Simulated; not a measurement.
Crystal: CuO.

```xyz
4
Lattice="3.2880 0.0000 0.0000 -1.6440 2.8475 0.0000 0.0000 0.0000 5.3850" Properties=species:S:1:pos:R:3 pbc="T T T"
Cu    1.6440    0.9492    0.0000
Cu    0.0000    1.8983    2.6925
O     1.6440    0.9492    3.3667
O     0.0000    1.8983    0.6742
```

Measurements of this composition are mostly on another form, of space group No. 15.

Base run:

- Program: an electronic-structure code
- Functional: PBE
- Potentials or basis: built-in PAW
- Cutoff: 420 eV (not typed: the program's choice for these potentials)
- k mesh: 9 × 9 × 5
- Occupations: fermi-dirac, width 0.05 eV
- Spin: no spin polarisation
- Hubbard terms: Cu d U = 2 eV

Its results: band gap on the k mesh none (metal or under the smearing width); pressure -8.2 GPa; largest force 0.072 eV/Å.

The run is repeated on the same cell with these changes: hubbard terms from Cu d U = 2 eV to none; hubbard projectors from ortho-atomic (the default) to none. What comes out?

Band gap on the k mesh none (metal or under the smearing width); pressure -9.1 GPa; largest force 0.074 eV/Å.

Caveats: the run has no spin polarisation; U without spin polarisation on a metal has little footing (some runs); semilocal functionals often make such compounds metallic where correlation or magnetic order opens a gap, which also shifts bond lengths (some runs).

Wall time of the runs with 4 atoms in the input: PBE+U band structure, 10 s; PBE band structure, 12 s. They ran on 2 threads of Arm Neoverse V1. Launch command: `dft run input.yaml --threads 2 --pin off --max-ram 5632MiB --backend cpu --events-out ev --progress --plain --runs-dir out`. The times give a sense of scale, and aren't a controlled comparison. The hosts were shared, and the program was a development build.
